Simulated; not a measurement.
## A strain series on GaP (wurtzite): isotropic on every length

GaP (wurtzite), relaxed with r2SCAN, then strained (isotropic on every length; changes of length per length, axes as in the cell below) with the atoms relaxed again within the symmetry that is left. Space group P6_3mc (No. 186), hexagonal; a = 3.842 Å, c = 6.337 Å in the conventional setting, 20.25 Å³ an atom. Ga is surrounded by 4 P at 2.36–2.37 Å; P is surrounded by 4 Ga at 2.36–2.37 Å. The cell comes from a prototype generator: it can be a known phase or a hypothetical one. Spin polarisation is off.

```yaml
crystal:
  lattice:
    - [3.84211, 0.00000, 0.00000]
    - [-1.92106, 3.32737, 0.00000]
    - [0.00000, 0.00000, 6.33699]
  atoms:
    - { symbol: Ga, position: [0.33333, 0.66667, 0.00059] }
    - { symbol: Ga, position: [0.66667, 0.33333, 0.50059] }
    - { symbol: P, position: [0.33333, 0.66667, 0.37441] }
    - { symbol: P, position: [0.66667, 0.33333, 0.87441] }
```

Gaps are the least over each mesh (PBE 12×12×4, r2SCAN 12×12×4, HSE06 6×6×4 when unstrained) and the special points, which keep their unstrained names; stress is the change from the unstrained cell, compression positive.

```tsv
strain (%)	gap, PBE (eV)	gap, r2SCAN (eV)	gap, HSE06 (eV)	edges, HSE06	mean stress, r2SCAN (GPa)	energy rise, r2SCAN (meV/atom)
-3.0	1.385	1.645	2.074	Γ → M	+9.74	49.5
0.0	1.371	1.740	2.175	Γ	0.00	0.0
+1.0	1.296	1.656	2.087	Γ	-2.44	4.8
```

Question: Estimate the row for a strain of -5.0 %.

Answer:
```tsv
strain (%)	gap, PBE (eV)	gap, r2SCAN (eV)	gap, HSE06 (eV)	edges, HSE06	mean stress, r2SCAN (GPa)	energy rise, r2SCAN (meV/atom)
-5.0	1.258	1.520	1.945	Γ → M	+18.75	147.5
```

With HSE06 the edges change from Γ → M (indirect) to Γ (direct) between -3.0 and 0.0 %. With r2SCAN the edges change from Γ → M (indirect) to Γ (direct) between -3.0 and 0.0 %. With PBE the edges change from Γ → M (indirect) to Γ (direct) between -3.0 and 0.0 %.

The meshes of the hybrids are coarse, so their gaps aren't converged to the digits shown.

Wall-clock times with 4 atoms in the input: PBE single point (4 runs), 3.6 to 5.9 s each; r2SCAN single point (4 runs), 7 to 13 s each; HSE06 single point (4 runs), 99 s to 2.7 min each. They ran on 2 to 4 threads of Intel Xeon Platinum 8375C (Ice Lake) or Intel Xeon at 2.7 GHz. Launch command of the longest: `dft run input.yaml --threads 2 --pin off --max-ram 2211MiB --backend cpu --events-out ev --progress --plain --runs-dir out`. The times give a sense of scale, and aren't a controlled comparison. The hosts were shared, so the times are rough. The program was a development build.
